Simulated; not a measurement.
## MgF2 (fluorite sites, Fm-3m): the band gap by level of theory

All numbers come from a plane-wave code. No spin polarisation and no zero-point or thermal motion; the cell was built from a prototype and may be hypothetical.

Structure: a 3-atom cell of MgF2 built on the fluorite structure (relaxed group Fm-3m), at its r2SCAN minimum. Space group Fm-3m (No. 225), cubic; a = 4.923 Å in the conventional setting, 9.94 Å³ an atom. Mg has 8 F at 2.13 Å; F has 4 Mg at 2.13 Å.

```cif
data_structure
_symmetry_space_group_name_H-M 'P 1'
_symmetry_Int_Tables_number 1
_cell_length_a 3.4809
_cell_length_b 3.4809
_cell_length_c 3.4809
_cell_angle_alpha 60.000
_cell_angle_beta 60.000
_cell_angle_gamma 60.000
_cell_volume 29.82
loop_
_atom_site_label
_atom_site_type_symbol
_atom_site_fract_x
_atom_site_fract_y
_atom_site_fract_z
_atom_site_occupancy
Mg1 Mg 0.00000 0.00000 0.00000 1
F1 F 0.75000 0.75000 0.75000 1
F2 F 0.25000 0.25000 0.25000 1
```

Relaxed lattice by functional, symmetry kept:

| functional | k mesh | a (Å) | volume (Å³/atom) |
| --- | --- | --- | --- |
| PBE | 8×8×8 | 4.999 | 10.41 |
| r2SCAN | 8×8×8 | 4.923 | 9.94 |
| PBEsol | 8×8×8 | 4.937 | 10.03 |

Gaps on the r2SCAN cell, each the least over its mesh and the special points:

| level | k mesh | gap (eV) | kind | edges | least direct gap (eV) |
| --- | --- | --- | --- | --- | --- |
| PBE | 10×10×10 | 6.50 | indirect | X → Γ | 7.17 |
| r2SCAN | 10×10×10 | 7.34 | indirect | X → Γ | 8.03 |
| HSE06 | 6×6×6 | 8.70 | indirect | X → Γ | 9.41 |
| PBE0 | 6×6×6 | 9.47 | indirect | X → Γ | 10.17 |
| G0W0@PBE (89 empty bands, 120 eV, 6×6×6) | 6×6×6 | 10.18 | – | X → Γ (mesh) | – |

PBE: smearing of 0.02 eV; the others have fixed occupations.
Wave cutoffs: 420 eV, 500 eV (r2SCAN).
The G0W0 gap is PBE's gap over the path plus the quasiparticle shift read on the mesh. G0W0 values are finite-basis, finite-mesh values.

The HSE06 gap is indirect, 8.70 eV (X to Γ), below the direct gap of 9.41 eV at Γ.

r2SCAN covers 38 % of the step from PBE to HSE06. Among these functionals the gap stays indirect.

r2SCAN (ground state on 8×8×8): The clamped-ion dielectric constant comes out as 2.06 in all directions. Born charges, averaged over directions: Mg +2.11, F -1.05 e.

On the PBEsol cell (a = 4.937 Å), with PBEsol: The zone-centre optical frequencies run from 252 to 391 cm⁻¹, none imaginary (the rest of the zone wasn't tested). With the long-range field the highest mode reaches 539 cm⁻¹. ε∞: 2.17 in all directions. With the ions relaxed, ε⁰ is 9.9 in all directions. Born charges, averaged over directions: Mg +2.11, F -1.06 e.

The meshes of the hybrids are coarse, so their gaps aren't converged to the digits shown.

Run times: 10 timed runs behind this took 0.8 to 32 s of wall time each (median 4.3 s), on 2 threads of AMD EPYC 7R13 (Zen 3), plus one NVIDIA H100 GPU for 3 of the runs. Of these: PBE band structure (3 atoms), 0.8 s on 2 threads; r2SCAN single point (3 atoms), 1.5 s on 2 threads; PBEsol relaxation (3 atoms), 2.2 s on 2 threads; PBEsol phonon run, 3.7 s on 2 threads; PBE0 single point (3 atoms), 16 s on one NVIDIA H100 GPU, with 2 threads; HSE06 single point (3 atoms), 32 s on one NVIDIA H100 GPU, with 2 threads. The times give a sense of scale, and aren't a controlled comparison. The hosts were shared, so the times are rough. The program was a development build.
